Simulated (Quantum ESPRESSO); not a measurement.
A run of Quantum ESPRESSO 7.5:

The input pw.in:

```
&CONTROL
  calculation = 'scf'
  prefix = 'pwscf'
  outdir = './tmp'
  pseudo_dir = './pseudo'
  tprnfor = .true.
  disk_io = 'nowf'
/
&SYSTEM
  ibrav = 0
  nat = 2
  ntyp = 2
  ecutwfc = 55
  ecutrho = 440
  nbnd = 22
  input_dft = 'pbesol'
  occupations = 'smearing'
  smearing = 'gaussian'
  degauss = 0.00367493
  nspin = 2
  starting_magnetization(1) = 0.3889
  starting_magnetization(2) = 0
  nosym = .true.
/
&ELECTRONS
  conv_thr = 8d-08
  electron_maxstep = 120
  mixing_beta = 0.3
  mixing_ndim = 12
  startingpot = 'file'
  mixing_fixed_ns = 5
/
ATOMIC_SPECIES
Gd   157.2500 Gd.paw.z_18.atompaw.wentzcovitch.v1.2.upf
Te   127.6000 Te_pbe_v1.uspp.F.UPF
CELL_PARAMETERS angstrom
   0.0000000000    3.1285833800    3.1285833800
   3.1285833800    0.0000000000    3.1285833800
   3.1285833800    3.1285833800    0.0000000000
ATOMIC_POSITIONS crystal
Gd     0.5000000000    0.5000000000    0.5000000000
Te     0.0000000000    0.0000000000    0.0000000000
K_POINTS automatic
3 3 3 0 0 0
HUBBARD {ortho-atomic}
U Gd-4f 4.0
```

The input start.in:

```
&CONTROL
  calculation = 'scf'
  prefix = 'pwscf'
  outdir = './tmp'
  pseudo_dir = './pseudo'
  disk_io = 'nowf'
/
&SYSTEM
  ibrav = 0
  nat = 2
  ntyp = 2
  ecutwfc = 55
  ecutrho = 440
  nbnd = 22
  input_dft = 'pbesol'
  occupations = 'smearing'
  smearing = 'gaussian'
  degauss = 0.00367493
  nspin = 2
  starting_magnetization(1) = 0.3889
  starting_magnetization(2) = 0
  nosym = .true.
/
&ELECTRONS
  conv_thr = 8d-08
  electron_maxstep = 1
  mixing_beta = 0.3
  mixing_ndim = 12
  scf_must_converge = .false.
/
ATOMIC_SPECIES
Gd   157.2500 Gd.paw.z_18.atompaw.wentzcovitch.v1.2.upf
Te   127.6000 Te_pbe_v1.uspp.F.UPF
CELL_PARAMETERS angstrom
   0.0000000000    3.1285833800    3.1285833800
   3.1285833800    0.0000000000    3.1285833800
   3.1285833800    3.1285833800    0.0000000000
ATOMIC_POSITIONS crystal
Gd     0.5000000000    0.5000000000    0.5000000000
Te     0.0000000000    0.0000000000    0.0000000000
K_POINTS automatic
3 3 3 0 0 0
HUBBARD {ortho-atomic}
U Gd-4f 4.0
```

The input occup.txt:

```
 0.3582 -0.0534 -0.2077  0.2016  0.0442 -0.2936 -0.2347
-0.0534  0.9739  0.0271  0.0939 -0.0465 -0.0777  0.0695
-0.2077  0.0271  0.8420 -0.0926  0.1170  0.0139 -0.2583
 0.2016  0.0939 -0.0926  0.6623  0.1647  0.2817 -0.2432
 0.0442 -0.0465  0.1170  0.1647  0.8807 -0.1031  0.2224
-0.2936 -0.0777  0.0139  0.2817 -0.1031  0.7348  0.1115
-0.2347  0.0695 -0.2583 -0.2432  0.2224  0.1115  0.5481
 0.6366  0.0171 -0.0358 -0.3254 -0.0353 -0.3449 -0.0604
 0.0171  0.2456  0.3787 -0.0884 -0.1667  0.0631 -0.0448
-0.0358  0.3787  0.5900 -0.1050 -0.2547  0.1315 -0.0635
-0.3254 -0.0884 -0.1050  0.1922  0.0719  0.1528  0.0449
-0.0353 -0.1667 -0.2547  0.0719  0.1140 -0.0298  0.0326
-0.3449  0.0631  0.1315  0.1528 -0.0298  0.2083  0.0200
-0.0604 -0.0448 -0.0635  0.0449  0.0326  0.0200  0.0134
 0.0000  0.0000  0.0000  0.0000  0.0000  0.0000  0.0000
 0.0000  0.0000  0.0000  0.0000  0.0000  0.0000  0.0000
 0.0000  0.0000  0.0000  0.0000  0.0000  0.0000  0.0000
 0.0000  0.0000  0.0000  0.0000  0.0000  0.0000  0.0000
 0.0000  0.0000  0.0000  0.0000  0.0000  0.0000  0.0000
 0.0000  0.0000  0.0000  0.0000  0.0000  0.0000  0.0000
 0.0000  0.0000  0.0000  0.0000  0.0000  0.0000  0.0000
 0.0000  0.0000  0.0000  0.0000  0.0000  0.0000  0.0000
 0.0000  0.0000  0.0000  0.0000  0.0000  0.0000  0.0000
 0.0000  0.0000  0.0000  0.0000  0.0000  0.0000  0.0000
 0.0000  0.0000  0.0000  0.0000  0.0000  0.0000  0.0000
 0.0000  0.0000  0.0000  0.0000  0.0000  0.0000  0.0000
 0.0000  0.0000  0.0000  0.0000  0.0000  0.0000  0.0000
 0.0000  0.0000  0.0000  0.0000  0.0000  0.0000  0.0000
```

Potentials or basis: SSSP 1.3 efficiency PBE.

Command:

```console
$ OMP_NUM_THREADS=1 pw.x -in start.in > start.out
$ cp occup.txt tmp/pwscf.save/occup.txt
$ OMP_NUM_THREADS=1 pw.x -in pw.in > pw.out
```

Hardware: 1 thread of Intel(R) Xeon(R) Platinum 8488C (Sapphire Rapids), with other jobs on the host.

**Question.** Estimate the wall time of this run.

**Answer.** Run time: 6.5 min on 1 thread of Intel(R) Xeon(R) Platinum 8488C (Sapphire Rapids), on a shared host, peak memory 0.69 GiB. Counts: scf iterations 65, k pools 1, bands 22, k points 14, g dense 64431.
